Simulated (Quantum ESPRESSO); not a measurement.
# HfScHgH4 (I-4) in Quantum ESPRESSO: further runs

One crystal, HfScHgH4, is run at these levels: PBE+rVV10, PW91; tasks: real-space fields.

Program: Quantum ESPRESSO 7.5. These are calculated values, not measurements. Logs are shortened: lines on timing, memory, paths and dates and some standing lists are left out, and cuts for length are marked.

## Step 1: Starting point

The structure is tetragonal, space group I-4 (No. 82). The conventional cell has a = 4.791 Å, b = 4.791 Å, c = 9.066 Å, α = 90.00°, β = 90.00°, γ = 90.00°. Around Hf (site symmetry -4) lie 4 H at 1.97 Å. Sc (site symmetry -4) has 4 H at 2.19 Å as nearest neighbours. Hg (site symmetry -4) has 4 H at 2.15 Å as nearest neighbours. Around H (site symmetry 1) lie 1 Hf at 1.97 Å and 1 Hg at 2.15 Å and 1 Sc at 2.19 Å.

The cell was built by a generator and needn't be a form met in nature.

## Step 2: Real-space fields, PBE+rVV10

Input file pw.in:

```
&CONTROL
  calculation = 'scf'
  prefix = 'pwscf'
  outdir = './tmp'
  pseudo_dir = './pseudo'
  tprnfor = .true.
  tstress = .true.
  disk_io = 'low'
/
&SYSTEM
  ibrav = 0
  nat = 7
  ntyp = 4
  ecutwfc = 78
  nbnd = 33
  input_dft = 'sla+pw+pbx+pbc+vv10'
  occupations = 'smearing'
  smearing = 'mv'
  degauss = 0.00999582
/
&ELECTRONS
  conv_thr = 1.4d-09
  electron_maxstep = 120
  mixing_beta = 0.5
/
ATOMIC_SPECIES
Hf   178.4900 Hf.upf
Sc    44.9559 Sc.upf
Hg   200.5920 Hg.upf
H      1.0080 H.upf
CELL_PARAMETERS angstrom
  -2.3956740900    2.3956740900    4.5331137500
   2.3956740900   -2.3956740900    4.5331137500
   2.3956740900    2.3956740900   -4.5331137500
ATOMIC_POSITIONS crystal
Hf     0.7500000000    0.2500000000    0.5000000000
Sc     0.2500000000    0.7500000000    0.5000000000
Hg     0.5000000000    0.5000000000    0.0000000000
H      0.0862260000    0.1267140100    0.4506650000
H      0.6760490100    0.6355610000    0.5493350000
H      0.3644390000    0.9137740000    0.0404880000
H      0.8732859900    0.3239509900    0.9595120000
K_POINTS automatic
8 8 8 0 0 0
```

Input file pp_density.in:

```
&INPUTPP
  prefix = 'pwscf'
  outdir = './tmp'
  filplot = 'density.dat'
  plot_num = 0
/
&PLOT
  nfile = 1
  filepp(1) = 'density.dat'
  iflag = 3
  output_format = 6
  fileout = 'density.cube'
/
```

Input file pp_potential.in:

```
&INPUTPP
  prefix = 'pwscf'
  outdir = './tmp'
  filplot = 'potential.dat'
  plot_num = 11
/
&PLOT
  nfile = 1
  filepp(1) = 'potential.dat'
  iflag = 3
  output_format = 6
  fileout = 'potential.cube'
/
```

Input file pp_elf.in:

```
&INPUTPP
  prefix = 'pwscf'
  outdir = './tmp'
  filplot = 'elf.dat'
  plot_num = 8
/
&PLOT
  nfile = 1
  filepp(1) = 'elf.dat'
  iflag = 3
  output_format = 6
  fileout = 'elf.cube'
/
```

Input file pp_potential_ks.in:

```
&INPUTPP
  prefix = 'pwscf'
  outdir = './tmp'
  filplot = 'potential_ks.dat'
  plot_num = 1
/
&PLOT
  nfile = 1
  filepp(1) = 'potential_ks.dat'
  iflag = 3
  output_format = 6
  fileout = 'potential_ks.cube'
/
```

Potentials or basis: PseudoDojo 0.5 SR PBE standard.

On the command line:

```sh
OMP_NUM_THREADS=1 pw.x -in pw.in > pw.out
OMP_NUM_THREADS=1 pp.x -in pp_density.in > pp_density.out
OMP_NUM_THREADS=1 pp.x -in pp_potential.in > pp_potential.out
OMP_NUM_THREADS=1 pp.x -in pp_elf.in > pp_elf.out
OMP_NUM_THREADS=1 pp.x -in pp_potential_ks.in > pp_potential_ks.out
```

pw.out:

```text
This program is part of the open-source Quantum ESPRESSO suite
     for quantum simulation of materials; please cite
         "P. Giannozzi et al., J. Phys.:Condens. Matter 21 395502 (2009);
         "P. Giannozzi et al., J. Phys.:Condens. Matter 29 465901 (2017);
         "P. Giannozzi et al., J. Chem. Phys. 152 154105 (2020);
     in publications or presentations arising from this work. More details at

     IMPORTANT: XC functional enforced from input :
     Exchange-correlation= SLA+PW+PBX+PBC+VV10
                           (   1   4   3   4  26   0   0)
     Any further DFT definition will be discarded
     Please, verify this is what you really want

     Message from routine setup:
     using ibrav=0 with symmetry is DISCOURAGED, use correct ibrav instead

     G-vector sticks info
     --------------------
     sticks:   dense  smooth     PW     G-vecs:    dense   smooth      PW
     Sum        2723    2723    847                65309    65309   11407

     Using Slab Decomposition

     bravais-lattice index     =            0
     lattice parameter (alat)  =      10.6945  a.u.
     unit-cell volume          =     702.2774 (a.u.)^3
     number of atoms/cell      =            7
     number of atomic types    =            4
     number of electrons       =        47.00
     number of Kohn-Sham states=           33
     kinetic-energy cutoff     =      78.0000  Ry
     charge density cutoff     =     312.0000  Ry
     scf convergence threshold =      1.4E-09
     mixing beta               =       0.5000
     number of iterations used =            8  plain     mixing
     Exchange-correlation= SLA+PW+PBX+PBC+VV10
                           (   1   4   3   4  26   0   0)

     celldm(1)=  10.694519  celldm(2)=   0.000000  celldm(3)=   0.000000
     celldm(4)=   0.000000  celldm(5)=   0.000000  celldm(6)=   0.000000

     crystal axes: (cart. coord. in units of alat)
               a(1) = (  -0.423317   0.423317   0.801003 )
               a(2) = (   0.423317  -0.423317   0.801003 )
               a(3) = (   0.423317   0.423317  -0.801003 )

     reciprocal axes: (cart. coord. in units 2 pi/alat)
               b(1) = ( -0.000000  1.181149  0.624217 )
               b(2) = (  1.181149 -0.000000  0.624217 )
               b(3) = (  1.181149  1.181149  0.000000 )

     PseudoPot. # 1 for Hf read from file:
     Hf.upf
     Pseudo is Norm-conserving + core correction, Zval = 12.0
     Generated using ONCVPSP code by D. R. Hamann
     Using radial grid of 1656 points,  8 beta functions with:
                l(1) =   0
                l(2) =   0
                l(3) =   1
                l(4) =   1
                l(5) =   2
                l(6) =   2
                l(7) =   3
                l(8) =   3

     PseudoPot. # 2 for Sc read from file:
     Sc.upf
     Pseudo is Norm-conserving + core correction, Zval = 11.0
     Generated using ONCVPSP code by D. R. Hamann
     Using radial grid of 1662 points,  6 beta functions with:
                l(1) =   0
                l(2) =   0
                l(3) =   1
                l(4) =   1
                l(5) =   2
                l(6) =   2

     PseudoPot. # 3 for Hg read from file:
     Hg.upf
     Pseudo is Norm-conserving + core correction, Zval = 20.0
     Generated using ONCVPSP code by D. R. Hamann
     Using radial grid of 1262 points,  7 beta functions with:
                l(1) =   0
                l(2) =   0
                l(3) =   1
                l(4) =   1
                l(5) =   2
                l(6) =   2
                l(7) =   3

     PseudoPot. # 4 for H  read from file:
     H.upf
     Pseudo is Norm-conserving, Zval =  1.0
     Generated using ONCVPSP code by D. R. Hamann
     Using radial grid of 1166 points,  3 beta functions with:
                l(1) =   0
                l(2) =   0
                l(3) =   1

     atomic species   valence    mass     pseudopotential
     Hf               12.00   178.49000     Hf( 1.00)
     Sc               11.00    44.95590     Sc( 1.00)
     Hg               20.00   200.59200     Hg( 1.00)
     H                 1.00     1.00800     H ( 1.00)

      4 Sym. Ops. (no inversion) found

   Cartesian axes

     site n.     atom                  positions (alat units)
         1        Hf     tau(   1) = (   0.0000000   0.4233166   0.4005016  )
         2        Sc     tau(   2) = (   0.4233166   0.0000000   0.4005016  )
         3        Hg     tau(   3) = (   0.0000000   0.0000000   0.8010031  )
         4        H      tau(   4) = (   0.2079132   0.1736347  -0.1904185  )
         5        H      tau(   5) = (   0.2154034   0.2496819   0.6105847  )
         6        H      tau(   6) = (   0.2496819  -0.2154034   0.9914216  )
         7        H      tau(   7) = (   0.1736347   0.6387200   0.1904185  )

     number of k points=    78  Marzari-Vanderbilt smearing, width (Ry)=  0.0100
                       cart. coord. in units 2pi/alat
        k(    1) = (   0.0000000   0.0000000   0.0000000), wk =   0.0039062
        k(    2) = (   0.1476436   0.1476436   0.0000000), wk =   0.0156250
        k(    3) = (   0.2952872   0.2952872   0.0000000), wk =   0.0156250
        k(    4) = (   0.4429309   0.4429309   0.0000000), wk =   0.0156250
        k(    5) = (  -0.5905745  -0.5905745   0.0000000), wk =   0.0078125
        k(    6) = (   0.1476436  -0.0000000   0.0780272), wk =   0.0312500
[... 70 lines left out ...]
        k(   77) = (  -0.2952872  -1.0335053   0.0780272), wk =   0.0312500
        k(   78) = (   0.7382181   0.1476436   0.0000000), wk =   0.0156250

     Dense  grid:    65309 G-vectors     FFT dimensions: (  64,  64,  64)

     Initial potential from superposition of free atoms

     starting charge      46.9954, renormalised to      47.0000

Carrying out rVV10 run using the following parameters:
Nqs =      20    Nr_points =    1024   r_max =   100.000
b_value =  6.30000    beta =  0.00901
     q_mesh =  0.00010000  0.00030000  0.00058939  0.00100810
               0.00161396  0.00249058  0.00375900  0.00559430
               0.00824984  0.01209221  0.01765183  0.02569619
               0.03733578  0.05417739  0.07854596  0.11380545
               0.16482331  0.23864234  0.34545298  0.50000000

Gradients computed in Reciprocal space

     Starting wfcs are   34 randomized atomic wfcs

     Self-consistent Calculation

     iteration #  1     ecut=    78.00 Ry     beta= 0.50
     Davidson diagonalization with overlap
     ethr =  1.00E-02,  avg # of iterations =  3.5

     Threshold (ethr) on eigenvalues was too large:
     Diagonalizing with lowered threshold

     Davidson diagonalization with overlap
     ethr =  9.26E-04,  avg # of iterations =  1.8

     total energy              =    -547.00361533 Ry
     estimated scf accuracy    <       0.44821584 Ry

     iteration #  2     ecut=    78.00 Ry     beta= 0.50
     Davidson diagonalization with overlap
     ethr =  9.54E-04,  avg # of iterations =  2.4

     total energy              =    -547.07815212 Ry
     estimated scf accuracy    <       0.07366765 Ry

     iteration #  3     ecut=    78.00 Ry     beta= 0.50
     Davidson diagonalization with overlap
     ethr =  1.57E-04,  avg # of iterations =  3.8

     total energy              =    -547.09055072 Ry
     estimated scf accuracy    <       0.02689192 Ry
[... 40 lines left out ...]
     total energy              =    -547.09805622 Ry
     estimated scf accuracy    <          7.4E-09 Ry

     iteration # 10     ecut=    78.00 Ry     beta= 0.50
     Davidson diagonalization with overlap
     ethr =  1.58E-11,  avg # of iterations =  3.8

     total energy              =    -547.09805623 Ry
     estimated scf accuracy    <          2.1E-09 Ry

     iteration # 11     ecut=    78.00 Ry     beta= 0.50
     Davidson diagonalization with overlap
     ethr =  4.55E-12,  avg # of iterations =  2.3

     End of self-consistent calculation

          k = 0.0000 0.0000 0.0000 (  8185 PWs)   bands (ev):

  -107.0911 -55.3912 -55.3912 -55.3814 -54.1190 -41.7971 -22.8526 -22.6788
   -22.6788 -20.5304 -20.3372 -20.3372  -0.0420   0.9366   0.9366   0.9800
     1.1971   1.2449   4.5050   4.5050   4.9592   7.0098   7.3714   9.0070
     9.4721  10.1967  10.1967  10.4617  10.9998  10.9998  11.4631  12.1566
    13.0822

          k = 0.1476 0.1476 0.0000 (  8154 PWs)   bands (ev):

  -107.0911 -55.3912 -55.3912 -55.3814 -54.1190 -41.7971 -22.8526 -22.6794
   -22.6780 -20.5305 -20.3397 -20.3374   0.1425   0.9123   0.9395   0.9737
     1.2117   1.2602   4.2404   4.5086   4.9548   7.1207   7.5997   8.8349
     9.2334   9.6916  10.4041  10.4655  10.8679  11.0288  11.3043  12.2009
    12.4759

          k = 0.2953 0.2953 0.0000 (  8118 PWs)   bands (ev):
[... 417 lines left out ...]
  -107.0911 -55.3912 -55.3912 -55.3814 -54.1189 -41.7971 -22.8539 -22.6789
   -22.6789 -20.5312 -20.3373 -20.3373   0.7536   0.8973   0.8973   1.0654
     1.1509   1.3495   3.0554   4.8239   4.8239   6.0014   7.8349   9.0099
     9.5160   9.6056   9.6056  10.2346  10.2346  11.2938  11.9072  12.3125
    13.6792

          k =-1.1811-0.1476-0.0780 (  8179 PWs)   bands (ev):

  -107.0911 -55.3912 -55.3912 -55.3814 -54.1189 -41.7971 -22.8539 -22.6790
   -22.6785 -20.5312 -20.3382 -20.3378   0.8036   0.8846   0.9275   1.1227
     1.1607   1.5265   2.7763   4.6057   4.8665   6.1288   7.9162   8.7682
     9.3014   9.5095   9.7944  10.0432  10.2000  11.2740  11.9453  12.7675
    13.4996

          k =-0.0000 0.8859 0.0000 (  8182 PWs)   bands (ev):

  -107.0911 -55.3912 -55.3912 -55.3814 -54.1189 -41.7971 -22.8536 -22.6794
   -22.6776 -20.5312 -20.3406 -20.3391   0.7726   0.8715   0.9487   1.1435
     1.2346   1.6695   2.9354   4.0635   4.8690   6.4550   8.2011   8.4729
     9.0580   9.4418   9.8086  10.0126  10.2411  10.9934  11.8383  12.7514
    13.5529

          k =-1.0335-0.1476 0.0000 (  8172 PWs)   bands (ev):

  -107.0911 -55.3912 -55.3912 -55.3814 -54.1189 -41.7971 -22.8538 -22.6796
   -22.6780 -20.5312 -20.3397 -20.3375   0.7883   0.8958   0.9265   1.1579
     1.1714   1.6435   2.7327   4.6095   4.6558   6.2325   7.9935   8.6537
     9.1744   9.5034   9.8192   9.9513  10.1904  11.2252  11.9593  13.0845
    13.4678

          k =-1.1811-1.1811-0.6242 (  8144 PWs)   bands (ev):

  -107.0911 -55.3912 -55.3912 -55.3814 -54.1189 -41.7971 -22.8541 -22.6789
   -22.6789 -20.5313 -20.3373 -20.3373   0.8700   0.8909   0.8909   1.1005
     1.1447   1.6102   2.5000   4.8846   4.8846   5.9620   7.8105   8.9568
     9.4813   9.4813   9.4831  10.1603  10.1603  11.3456  12.0143  13.1071
    13.1420
[... 139 lines left out ...]
  -107.0911 -55.3912 -55.3912 -55.3814 -54.1189 -41.7971 -22.8535 -22.6801
   -22.6775 -20.5311 -20.3416 -20.3383   0.7457   0.8876   0.9303   1.1743
     1.2425   1.6255   3.1296   4.1166   4.6522   6.5008   8.1865   8.4449
     9.0788   9.4121   9.8030   9.8849  10.2979  10.9929  12.0088  12.7464
    13.6474

          k = 0.7382 0.1476 0.0000 (  8193 PWs)   bands (ev):

  -107.0911 -55.3912 -55.3912 -55.3814 -54.1189 -41.7971 -22.8531 -22.6803
   -22.6773 -20.5310 -20.3428 -20.3398   0.7380   0.8713   0.9339   1.1792
     1.2962   1.7087   3.3110   3.7796   4.6994   6.8259   8.1344   8.4860
     8.9213   9.2908   9.8105   9.9829  10.3965  10.5636  11.9937  12.4575
    13.7870

     the Fermi energy is     8.4128 ev

!    total energy              =    -547.09805623 Ry
     estimated scf accuracy    <          3.5E-11 Ry
     smearing contrib. (-TS)   =      -0.00069651 Ry
     internal energy E=F+TS    =    -547.09735972 Ry

     The total energy is F=E-TS. E is the sum of the following terms:
     one-electron contribution =    -296.10078949 Ry
     hartree contribution      =     153.29425042 Ry
     xc contribution           =    -102.04896605 Ry
     ewald contribution        =    -302.24185459 Ry

     convergence has been achieved in  11 iterations

     Forces acting on atoms (cartesian axes, Ry/au):

     atom    1 type  1   force =    -0.00000000   -0.00000000   -0.00000000
     atom    2 type  2   force =     0.00000000    0.00000000    0.00000000
     atom    3 type  3   force =     0.00000000   -0.00000000    0.00000000
     atom    4 type  4   force =    -0.01630507   -0.00293779   -0.01852329
     atom    5 type  4   force =     0.01630507    0.00293779   -0.01852329
     atom    6 type  4   force =     0.00293779   -0.01630507    0.01852329
     atom    7 type  4   force =    -0.00293779    0.01630507    0.01852329

     Total force =     0.049703     Total SCF correction =     0.000001

     Computing stress (Cartesian axis) and pressure

          total   stress  (Ry/bohr**3)                   (kbar)     P=      -78.08
  -0.00052799   0.00000000   0.00000000          -77.67        0.00        0.00
  -0.00000000  -0.00052799   0.00000000           -0.00      -77.67        0.00
   0.00000000   0.00000000  -0.00053643            0.00        0.00      -78.91

=------------------------------------------------------------------------------=
   JOB DONE.
=------------------------------------------------------------------------------=
```

Wall time 9.4 min (1 thread of Intel Xeon Platinum 8488C (Sapphire Rapids), shared host); peak memory 0.59 GiB.

What came out:

```
Free energy            : -7443.6483 eV
Pressure               : -7.8 GPa
Largest force          : 0.639 eV/Å
Band gap on the k mesh : none (metal or under the smearing width)
```

Forces in eV/Å, atoms in the order of the input:
```
Hf   0.000  0.000  0.000
Sc   0.000  0.000  0.000
Hg   0.000  0.000  0.000
H   -0.419 -0.076 -0.476
H    0.419  0.076 -0.476
H    0.076 -0.419  0.476
H   -0.076  0.419  0.476
```

Levels at points of the mesh, in eV from the Fermi level:
```tsv
k point	band 21	band 22	band 23	band 24	band 25	band 26
(0.00, 0.00, 0.00)	-3.45	-1.40	-1.04	0.59	1.06	1.78
(0.00, 0.00, -0.50)	-4.04	-1.71	-0.66	-0.58	-0.05	1.62
(0.00, -0.50, 0.00)	-3.76	-0.99	-0.36	-0.05	0.65	0.80
(-0.50, -0.50, -0.50)	-3.53	-2.45	-0.60	0.54	1.07	1.07
```

Caveat: rVV10's parameter b was fitted to another functional; pairwise dispersion overbinds metals, which lowers pressure and volume. Spin-orbit coupling is left out, which matters for the levels of Hf, Hg.

[end of part 1 of 2]
